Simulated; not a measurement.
## PbClF single point

The input, for the program (plane waves, PAW):

```yaml
crystal:
  lattice:
    - [4.111597, 0.0, 0.0]
    - [0.0, 4.111597, 0.0]
    - [0.0, 0.0, 7.465795]
  atoms:
    - { symbol: Pb, position: [0.0, 0.5, 0.195] }
    - { symbol: Pb, position: [0.5, 0.0, 0.805] }
    - { symbol: F, position: [0.0, 0.0, 0.0] }
    - { symbol: F, position: [0.5, 0.5, 0.0] }
    - { symbol: Cl, position: [0.0, 0.5, 0.65] }
    - { symbol: Cl, position: [0.5, 0.0, 0.35] }
  symmetry: { tolerance: 0.0003 }
kpoints:
  mp_grid: { grid: [6, 6, 4], shift: [0, 0, 0] }
  band_path:
    path:
      - [0.0, 0.0, 0.0]
      - [0.0, 0.5, 0.0]
      - [0.5, 0.5, 0.0]
      - [0.0, 0.0, 0.0]
      - [0.0, 0.0, 0.5]
      - [0.0, 0.5, 0.5]
      - [0.5, 0.5, 0.5]
      - [0.0, 0.0, 0.5]
      - [0.0, 0.5, 0.0]
      - [0.0, 0.5, 0.5]
      - [0.5, 0.5, 0.0]
    npoints: 6
magnetization:
  spin_polarized: false
scf:
  occupations: { method: methfessel_paxton, width: 0.0944 }
  lower_state_search: "off"
  max_iter: 200
hamiltonian:
  pseudopotentials: { kind: paw }
  xc: r2scan
basis:
  ecutwfc: 500
  fft_grid_basis: typed
output:
  forces: true
  stress: true
  eigenvalues: true
  bader: true
  populations: true
  elf: true
  write_potential: true
  volumetric_format: npy
  dos:
    e_range: [-12, 8]
    de: 0.05
    projected: { site_lists: { Cl: [Cl], F: [F], Pb: [Pb] } }
checkpoint:
  read: saved_state
```

The saved state is an earlier solution for the same cell, perhaps on another mesh. 

Output (shortened):

```
Pseudopotentials: kind: paw
Pseudopotential: Pb, paw, valence charge 14, recommended cutoff 500 eV (meta_gga), Pb.paw
Pseudopotential: F, paw, valence charge 7, recommended cutoff 500 eV (meta_gga), F.paw
Pseudopotential: Cl, paw, valence charge 7, recommended cutoff 500 eV (meta_gga), Cl.paw
Functional definition: r2SCAN
  exchange = r2scan_x(k0 = k0, k1 = k1, a1 = a1)
  correlation = r2scan_c
Crystal: 6 atoms, lattice volume = 126.211 Å³
Basis set: ecut = 500 eV, 3219 PW (Γ), exchange–correlation on 120×120×240 points (64 copies of the dense FFT grid, shifted against one another)
Bands: 34, of which v1, the nominal top of the filled ones, is band 28 counted from 1 (27 counted from 0)
Symmetry: 16 space group operations
Space group: P4/nmm (ITA 129), of the structure as read, at distance tolerance 1.5e-3 Å
k-points: 30 of 144
Initial density: read from a saved state, or passed on in memory by an earlier SCF of this step, an earlier step, the calling program or the single point that the run made first
Functional: x = r2scan, c = r2scan; τ floored in thin density (d = 2e-4 eV/Å³)
SCF iter   1: F=—  Δρ=4.81e-4  dr2=2.22e-4  dr2_τ=3.38e-4
SCF iter   2: F=—  S|Δr|=    0.00e0  Δρ=2.28e-4  dr2=2.82e-5  dr2_τ=1.50e-5
SCF iter   3: F=—  S|Δr|=    0.00e0  Δρ=1.06e-4  dr2=7.22e-6  dr2_τ=2.66e-6
SCF iter   4: F=—  S|Δr|=    0.00e0  Δρ=2.46e-5  dr2=6.60e-7  dr2_τ=6.72e-8
SCF iter   5: F=-27634.6263 eV  S|Δr|=    0.00e0  Δρ=6.13e-6  dr2=2.04e-8  dr2_τ=1.10e-8
Free energy (F): -27634.6263 eV
Harris-Foulkes:  -27634.6263 eV  (|F-HF|=3.79e-8)
Internal energy: -27634.6263 eV  (E = F + TS)
E sigma→0 (E₀):  -27634.6263 eV
Fermi energy:    6.8144 eV
--- Per-component energies (eV) ---
  E_band       = -260.4654
  E_kinetic    = 1306.9058
  E_local      = -4375.8582  (includes V_loc(G=0)·N_el)
  E_nonlocal   = 904.0589
  E_hartree    = 1722.7765
  E_xc         = -785.7336
  E_vxc        = -793.4157  (∫ρ·V_xc dr)
  E_paw        = -22596.7164  (= ΣΔE_a)
  E_vpaw       = -799.3064  (= ΣTr[D̂ρ^β])
  E_aug_tail   = 0.0022  (compensation charges beyond the density's cutoff)
  E_vtau       = 51.5963  (kinetic-family band-sum trace: ∫τ·v_τ [+ j·A + Jᵃ·Aᵃ] dr)
  E_ewald      = -3811.6570
  E_core_change = 1.5954  (= ΣΔE_core)
  E_smearing   = 0.0000  (= −TS)
--- Forces (eV/Å), atoms counted from 1 ---
  atom   1  Pb     0.0000     0.0000     0.4369
  atom   2  Pb     0.0000     0.0000    -0.4369
  atom   3  F      0.0000     0.0000     0.0000
  atom   4  F      0.0000     0.0000     0.0000
  atom   5  Cl     0.0000     0.0000     0.1549
  atom   6  Cl     0.0000     0.0000    -0.1549
--- Stress (GPa, compression-positive) ---
       -0.7871       0.0000       0.0000
        0.0000      -0.7871       0.0000
        0.0000       0.0000      -0.8100
  P = ⅓ Tr σ = -0.7947 GPa (-7.947 kbar)
--- Bader charges: 6 sites ---
  site symbol  charge [e]  shift [e]
     0     Pb      1.5154     0.0000
     1     Pb      1.5154     0.0000
     2      F     -0.7991     0.0000
     3      F     -0.7991     0.0000
     4     Cl     -0.7162     0.0000
     5     Cl     -0.7162     0.0000
```

Total energies depend on the potentials used, so only differences within one code and one set of settings carry meaning.

Origin: a known structure type with other elements, at an estimated volume, so it need not be a known compound.

Run time: the run behind this (6 atoms in its input) took 46 s of wall time on one thread (processor not recorded). The program was a development build.
